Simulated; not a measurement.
All numbers below come from an electronic-structure code, DFT PBE, scalar-relativistic, plane waves, PAW, and for the lanthanide a 4f-in-core norm-conserving potential. All cells share a 770 eV cutoff and Γ-centred k meshes spaced at most about 0.3 Å⁻¹ (about 0.25 or finer for metals, 2π included). No spin polarisation.

Temperature and zero-point effects are left out.

Two relaxed structures of Er4Cl:

A.

```
Er Cl
1.0
     5.71368    0.00000    0.00000
     0.00000    5.71368    0.00000
     0.00000    0.00000    5.71368
Er Cl
4 1
Direct
  0.50000 0.00000 0.00000
  0.00000 0.50000 0.00000
  0.00000 0.00000 0.50000
  0.00000 0.00000 0.00000
  0.50000 0.50000 0.50000
```

B.

```
Er Cl
1.0
     5.07691    0.00000    0.00000
    -2.53846    4.39673    0.00000
     0.00000    0.00000    8.79531
Er Cl
4 1
Direct
  0.33333 0.66667 0.00000
  0.66667 0.33333 0.00000
  0.00000 0.00000 0.71900
  0.00000 0.00000 0.28100
  0.00000 0.00000 0.00000
```

Question: Which form is favoured at zero pressure, and by what margin per atom?

Answer: B is lower, by 130 meV/atom. A has space group Pm-3m (No. 221), 37.3 Å³/atom and no gap on its mesh; B has space group P6/mmm (No. 191), 39.3 Å³/atom and no gap. Counting Er atoms around Cl (those within 1.25 times the shortest such distance or 1.15 times the sum of covalent radii, 1.27 where that leaves under three; a plus sign parts nearer from farther groups; the shortest distance is added where it exceeds 1.18 times the sum of covalent radii), A has Cl 12+8 from 4.0 Å and B has Cl 2+6. The lower one is the more open, so pressure narrows the difference. Even the lower one lies +0.58 eV/atom against the reference forms of the elements (uncorrected), so neither is stable at this level. Both come from invented guesses. The lowest form computed isn't among them: it has space group Pm-3m (No. 221), 28.0 Å³/atom and lies 0.99 eV/atom below the best shown.

Cells relaxed within their symmetry can be saddle points. Some types were kept out of the candidates beforehand, so the set may lack a known form.

The lanthanide is trivalent by construction, without f bands, f moments or other valences.
